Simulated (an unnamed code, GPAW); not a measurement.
# AgRhO$_{2}$ with GLLB-SC from a Python script

These are simulated results from GPAW 26.7.0, not measurements. The cell was built from a prototype and was relaxed with r2SCAN in plane waves (unnamed code). It may be hypothetical. All runs are without spin polarisation.

Space group R-3m (No. 166), trigonal; a = 3.074 Å, c = 18.686 Å in the conventional setting, 12.75 Å³ an atom. Around Ag lie 2 O at 2.10 Å; around Rh lie 6 O at 2.04 Å; around O lie 3 Rh at 2.04 Å and 1 Ag at 2.10 Å.

GLLB-SC is a model potential. Its fundamental gap is the Kohn-Sham gap plus a derivative discontinuity, which the script evaluates at the band edges among the listed k points. Its total energy isn't variational and serves nothing here.

run.py reads:

```python
import json
from ase import Atoms
from gpaw import GPAW, PW, FermiDirac

atoms = Atoms(['Ag', 'Rh', 'O', 'O'],
              cell=[[1.53723606, 0.88752365, 6.22874215], [-1.53723606, 0.88752365, 6.22874215], [0.0, -1.77504731, 6.22874215]],
              scaled_positions=[[0.0, 0.0, 0.0], [0.5, 0.5, 0.5], [0.112579409, 0.112579409, 0.112579409], [0.887420591, 0.887420591, 0.887420591]],
              pbc=True)
calc = GPAW(mode=PW(400), xc='GLLBSC', kpts={'size': (6, 6, 6), 'gamma': True},
            occupations=FermiDirac(0.02), maxiter=100, legacy_gpaw=True, txt='gpaw.txt')
atoms.calc = calc
res = {'energy': atoms.get_potential_energy(force_consistent=True)}
res['electrons'] = calc.get_number_of_electrons()
res['k'] = calc.get_ibz_k_points().tolist()
res['levels'] = [calc.get_eigenvalues(kpt=i).tolist() for i in range(len(res['k']))]
points = [[0.0, 0.0, 0.0], [0.5, 0.5, 0.5], [0.819798, 0.180202, 0.5], [0.5, -0.180202, 0.180202], [0.5, 0.0, 0.0], [0.340101, -0.340101, 0.0], [0.659899, 0.0, 0.340101], [0.5, 0.0, 0.5], [-0.010417, 0.354167, -0.369792], [0.096354, 0.414062, 0.414062], [0.1, 0.4, 0.4]]
bands = calc.fixed_density(kpts=points, symmetry='off', nbands=round(res['electrons']) // 2 + 6, convergence={'bands': -2}, txt='bands.txt')
res['points'] = [bands.get_eigenvalues(kpt=i).tolist() for i in range(len(points))]
homo, lumo = bands.get_homo_lumo()
potential = calc.hamiltonian.xc.response.calculate_discontinuity_potential(homo, lumo)
res['discontinuity'] = bands.hamiltonian.xc.response.calculate_discontinuity(potential)
json.dump(res, open('results.json', 'w'))
print('free energy (eV):', round(res['energy'], 5))
```

Command: `python run.py`.

The log gpaw.txt, trimmed, then the last line on the terminal. An iter line gives the energy in eV and the logarithms of the changes of orbitals (plane waves alone) and density (c: converged):

```
___ ___ ___ _ _ _
 |   |   |_  | | | |

 | | | | | . | | | |

 |__ |  _|___|_____|  26.7.0
 |___|_|

Input parameters:
  kpts: {gamma: True,
         size: (6, 6, 6)}
  maxiter: 100
  mode: {ecut: 400.0,
         name: pw}
  occupations: {fixmagmom: False,
                name: fermi-dirac,
                width: 0.02}
  xc: GLLBSC

System changes: positions, numbers, cell, pbc, initial_charges, initial_magmoms

Initialize ...

species:
  Ag:
    name:    Silver
    Z:       47.0
    valence: 17
    core:    30
    charge:  0.0  # [|e|]
    compensation charges:
      type: gauss
      rc: 0.40  # [Å]
      lmax: 2
    cutoffs:
      filter: 2.35  # [Å]
      core: 2.19  # [Å]
    projectors
    | kind |    occ | energy [eV] | rcut [Å] |

    |------|--------|-------------|----------|

    |   5s |  1.000 |      -6.187 |    1.286 |

    |   4p |  6.000 |     -60.965 |    1.328 |

    |   5p |  0.000 |      -1.933 |    1.328 |

    |   4d | 10.000 |      -9.899 |    1.180 |

    |    s |        |      21.024 |    1.286 |

    |    d |        |      17.313 |    1.180 |

    Using partial waves for Ag as LCAO basis

  Rh:
    name:    Rhodium
    Z:       45.0
    valence: 15
    core:    30
    charge:  0.0  # [|e|]
    compensation charges:
      type: gauss
      rc: 0.38  # [Å]
      lmax: 2
    cutoffs:
      filter: 2.48  # [Å]
      core: 2.35  # [Å]
    projectors
    | kind |    occ | energy [eV] | rcut [Å] |

    |------|--------|-------------|----------|

    |   5s |  1.000 |      -6.307 |    1.270 |

    |   4p |  6.000 |     -52.554 |    1.381 |

    |   5p |  0.000 |      -2.240 |    1.381 |

    |   4d |  8.000 |      -8.276 |    1.244 |

    |    s |        |      20.904 |    1.270 |

    |    d |        |      18.935 |    1.244 |

    Using partial waves for Rh as LCAO basis

  O:
    name:    Oxygen
    Z:       8.0
    valence: 6
    core:    2
    charge:  0.0  # [|e|]
    compensation charges:
      type: gauss
      rc: 0.21  # [Å]
      lmax: 2
    cutoffs:
      filter: 1.17  # [Å]
      core: 0.83  # [Å]
    projectors
    | kind |    occ | energy [eV] | rcut [Å] |

    |------|--------|-------------|----------|

    |   2s |  2.000 |     -28.986 |    0.688 |

    |   2p |  4.000 |     -13.358 |    0.598 |

    |    s |        |      -1.774 |    0.688 |

    |    p |        |      13.853 |    0.598 |

    |    d |        |       0.000 |    0.619 |

    Using partial waves for O as LCAO basis

Reference energy: -278665.154516  # eV

Spin-paired calculation

Convergence criteria:
 Maximum [total energy] change in last 3 cyles: 0.0005 eV / valence electron
 Maximum integral of absolute [dens]ity change: 0.0001 electrons / valence electron
 Maximum integral of absolute [eigenst]ate change: 4e-08 eV^2 / valence electron
 Maximum number of scf [iter]ations: 100
 (Square brackets indicate name in SCF output, whereas a 'c' in
 the SCF output indicates the quantity has converged.)

Symmetries present (total): 4

  ( 1  0  0)  ( 0  1  0)  ( 0 -1  0)  (-1  0  0)
  ( 0  1  0)  ( 1  0  0)  (-1  0  0)  ( 0 -1  0)
  ( 0  0  1)  ( 0  0  1)  ( 0  0 -1)  ( 0  0 -1)

216 k-points: 6 x 6 x 6 Monkhorst-Pack grid + [1/12,1/12,1/12]
68 k-points in the irreducible part of the Brillouin zone
       k-points in crystal coordinates                weights
   0:     0.00000000    0.00000000    0.00000000          1/216
   1:     0.00000000    0.00000000    0.16666667          2/216
   2:     0.00000000    0.00000000    0.33333333          2/216
   3:     0.00000000    0.00000000    0.50000000          1/216
   4:     0.16666667   -0.16666667    0.00000000          2/216
   5:     0.16666667   -0.16666667    0.16666667          4/216
   6:     0.16666667   -0.16666667    0.33333333          4/216
   7:     0.16666667   -0.16666667    0.50000000          2/216
   8:     0.16666667    0.00000000   -0.33333333          4/216
   9:     0.16666667    0.00000000   -0.16666667          4/216
          ...
  67:     0.50000000    0.50000000    0.50000000          1/216

Wave functions: Plane wave expansion
  Cutoff energy: 400.000 eV
  Number of coefficients (min, max): 884, 942
  Pulay-stress correction: 0.000000 eV/Ang^3 (de/decut=0.000000)
  Using FFTW library
  ScaLapack parameters: grid=1x1, blocksize=None
  Wavefunction extrapolation:
    Improved wavefunction reuse through dual PAW basis

Occupation numbers: Fermi-Dirac:
  width: 0.0200  # eV

Eigensolver
   Davidson(niter=2)

Densities:
  Coarse grid: 30*30*30 grid
  Fine grid: 60*60*60 grid
  Total Charge: 0.000000

Density mixing:
  Method: separate
  Backend: msr1
  Linear mixing parameter: 0.05
  old densities: 10
  Width of damping distribution: 1.1
  Damping of long wavelength oscillations: 20

Hamiltonian:
  XC and Coulomb potentials evaluated on a 60*60*60 grid
  Using the GLLBSC Exchange-Correlation functional
  External potential:
    NoExternalPotential

XC parameters: GLLBSC functional being used consists of
  -----------------------------------------------------------------------
  | Weight | Module     | Description                                   |

  -----------------------------------------------------------------------
  |  1.000 | SCREENING  | GGA_X_PBE_SOL with 2 nearest neighbor stencil |

  |  1.000 | RESPONSE   | eps=0.0500 eV                                 |

  |  1.000 | XC         | GGA_C_PBE_SOL with 2 nearest neighbor stencil |

  -----------------------------------------------------------------------

Total number of cores used: 1

Number of atoms: 4
Number of atomic orbitals: 32
Number of bands in calculation: 31
Number of valence electrons: 44
Bands to converge: occupied

... initialized

Initializing position-dependent things.

Density initialized from atomic densities
Creating initial wave functions:
  31 bands from LCAO basis set
Positions:
   0 Ag     0.000000    0.000000    0.000000    ( 0.0000,  0.0000,  0.0000)
   1 Rh     0.000000   -0.000000    9.343113    ( 0.0000,  0.0000,  0.0000)
   2 O     -0.000000   -0.000000    2.103684    ( 0.0000,  0.0000,  0.0000)
   3 O      0.000000   -0.000000   16.582542    ( 0.0000,  0.0000,  0.0000)

Unit cell:
           periodic     x           y           z      points  spacing
  1. axis:    yes    1.537236    0.887524    6.228742    30     0.0879
  2. axis:    yes   -1.537236    0.887524    6.228742    30     0.0879
  3. axis:    yes    0.000000   -1.775047    6.228742    30     0.0879

  Lengths:   6.476729   6.476729   6.476729
  Angles:   27.460091  27.460091  27.460091

Effective grid spacing dv^(1/3) = 0.1236

iter:   1   -27.348701
iter:   2   -23.518465   -0.69  -1.23
iter:   3   -22.990562   -2.18  -1.38
iter:   4   -20.800893   -1.41  -1.44
iter:   5   -20.515115   -2.73  -1.86
iter:   6   -20.456345   -2.32  -1.88
iter:   7   -20.407277   -3.57  -2.39
iter:   8   -20.394580   -3.83  -2.45
iter:   9   -20.360054   -4.06  -2.55
iter:  10   -20.373902   -4.12  -2.79
iter:  11   -20.362674c  -4.91  -2.99
iter:  12   -20.368805c  -5.92  -3.60
iter:  13   -20.371481c  -5.91  -3.62
iter:  14   -20.371542c  -6.71  -4.26c
iter:  15   -20.371482c  -7.30  -4.28c
iter:  16   -20.371525c  -8.11c -4.73c

Converged after 16 iterations.

Energy contributions relative to reference atoms: (reference = -278665.154516)

Kinetic:        +21.938008
Potential:      -20.926523
External:        +0.000000
XC:             -20.979904
Entropy (-ST):   -0.000000
Local:           -0.403105
SIC:             +0.000000
--------------------------
Free energy:    -20.371525
Extrapolated:   -20.371525

GLLBSC response reference energy: 4.51319 eV (from HOMO)

Showing only first 2 kpts
 Kpt  Band  Eigenvalues  Occupancy
  0    20      2.91790    2.00000
  0    21      3.63791    2.00000
  0    22      6.10733    0.00000
  0    23      7.97988    0.00000

  1    20      3.61804    2.00000
  1    21      3.79325    2.00000
  1    22      6.44166    0.00000
  1    23      7.30871    0.00000

Fermi level: 5.10105

Gap: 1.042 eV
Transition (v -> c):
  (s=0, k=20, n=21, [0.33, -0.33, 0.00]) -> (s=0, k=57, n=22, [0.50, 0.17, 0.50])
Direct/indirect transitions are different
Direct gap: 1.303 eV
Transition at: (s=0, k=34, n=21, [0.33, 0.00, 0.33])

free energy (eV): -20.37152
```

The gap in the log is over the mesh alone; results.json adds the listed points. GLLB-SC gives a gap of 1.29 eV (0.921 eV Kohn-Sham over the listed points plus 0.369 eV discontinuity). On the same cell, plane-wave PBE (unnamed code, 10×10×10 k points and the special points) gives a gap of 0.47 eV and r2SCAN a gap of 0.86 eV; on shared hosts these took about 10 and 24 core-seconds on the 4-atom cell. Semilocal gaps usually lie below measured ones.

Spin-orbit coupling is left out.
